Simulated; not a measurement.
All numbers below come from an electronic-structure code, DFT PBE, scalar-relativistic, plane waves, PAW. Cutoff 420 eV, Γ-centred meshes of about 0.25 Å⁻¹ or finer for metals and 0.3 Å⁻¹ for insulators (2π included), Gaussian smearing. Collinear spin where magnetic atoms keep a moment.

These are static total energies at zero pressure.

Compare these two cells of Li3IrSe3, each relaxed at this level.

A. (ferromagnetic moments up to 0.6 μB)

```cif
data_structure
_symmetry_space_group_name_H-M 'Pm-3m'
_symmetry_Int_Tables_number 221
_cell_length_a 5.2159
_cell_length_b 5.2159
_cell_length_c 5.2159
_cell_angle_alpha 90.000
_cell_angle_beta 90.000
_cell_angle_gamma 90.000
_cell_volume 141.90
loop_
_atom_site_label
_atom_site_type_symbol
_atom_site_symmetry_multiplicity
_atom_site_Wyckoff_symbol
_atom_site_fract_x
_atom_site_fract_y
_atom_site_fract_z
_atom_site_occupancy
Li1 Li 3 d 0.50000 0.00000 0.00000 1
Ir1 Ir 1 b 0.50000 0.50000 0.50000 1
Se1 Se 3 c 0.00000 0.50000 0.50000 1
```

B. (no moments)

```cif
data_structure
_symmetry_space_group_name_H-M 'P-62m'
_symmetry_Int_Tables_number 189
_cell_length_a 6.7979
_cell_length_b 6.7979
_cell_length_c 3.4348
_cell_angle_alpha 90.000
_cell_angle_beta 90.000
_cell_angle_gamma 120.000
_cell_volume 137.46
loop_
_atom_site_label
_atom_site_type_symbol
_atom_site_symmetry_multiplicity
_atom_site_Wyckoff_symbol
_atom_site_fract_x
_atom_site_fract_y
_atom_site_fract_z
_atom_site_occupancy
Li1 Li 3 f 0.38356 0.00000 0.00000 1
Ir1 Ir 1 a 0.00000 0.00000 0.00000 1
Se1 Se 3 g 0.71858 0.00000 0.50000 1
```

Task: Which is lower in energy, and by how much?

Result: B is lower, by 68 meV/atom. A has space group Pm-3m (No. 221), 20.3 Å³/atom and no gap on its mesh; B has space group P-62m (No. 189), 19.6 Å³/atom and no gap. Counting Se atoms around Ir and Li (those within 1.25 times the shortest such distance or 1.15 times the sum of covalent radii), A has Li 4, Ir 6 and B has Li 6, Ir 6. Their magnetic states differ too. The denser one is the lower, and pressure would at first widen the difference. In A, Li has 4 Se at 2.61 Å; Ir has 6 Se at 2.61 Å; Se has 2 Ir at 2.61 Å and 4 Li at 2.61 Å. In B, around Li lie 1 Ir at 2.61 Å and 6 Se at 2.85–2.90 Å; around Ir lie 6 Se at 2.57 Å and 3 Li at 2.61 Å; around Se lie 2 Ir at 2.57 Å and 6 Li at 2.85–2.90 Å. Both come from trial cells of a structure search, whose lowest cell (P3m1, 18.6 Å³/atom) lies 46 meV/atom below the lower of the two.

These runs have no spin–orbit coupling, which can matter for Ir. The zero gap of P-62m may come from the functional, which often closes small gaps, or the cell may be a true semimetal. The magnetic state reached may not be the lowest. Cells relaxed within their symmetry can be saddle points. Some candidate types were left out of the draw beforehand, so a known form may be missing.

Timing: 3 of the runs behind this (PBE cell relaxation; inputs of 7 atoms) took 3.1 to 7.7 min of wall time each, on one thread of Intel Xeon at 2.5 GHz (Skylake/Cascade Lake). Launch command: `dft run input.yaml --threads 1 --pin off --max-ram 2560MiB --backend cpu --events-out ev --progress --plain --runs-dir out`. The hosts were shared, and the program was a development build.
